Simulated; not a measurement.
**Relaxing platinum (beta-Sn type)**

Method: DFT, r2SCAN, plane waves (500 eV) with PAW, scalar-relativistic. The PAW files were generated under PBE, with cores re-solved for the functional.

k-point mesh 13×13×9, Fermi-Dirac smearing 0.1 eV, no spin polarisation. Cell and atoms relax.

Starting structure:

```xyz
2
Lattice="-2.4393 2.4393 1.3319 2.4393 -2.4393 1.3319 2.4393 2.4393 -1.3319" Properties=species:S:1:pos:R:3 pbc="T T T"
Pt    0.0000    0.0000    0.0000
Pt    0.0000    2.4393    0.6659
```

Task: What cell does the relaxation end in?

Result: Cmcm with a = 2.705 Å, b = 6.647 Å, c = 3.646 Å; 16.39 Å³ per atom against 15.85 at the start (3.4 %).

The cell has left the beta-Sn structure type; it ends in Cmcm.

Task: How much energy does the relaxation gain?

Result: 195.7 meV per atom.

The k-point mesh keeps fewer symmetry operations than the starting structure has, so the cell can leave it.

The r2SCAN relaxation behind this (2 atoms in its input) needed 11 min of wall time on one thread of Intel Xeon Platinum 8259CL (Skylake/Cascade Lake). The host was shared with other jobs. The program was a development build.
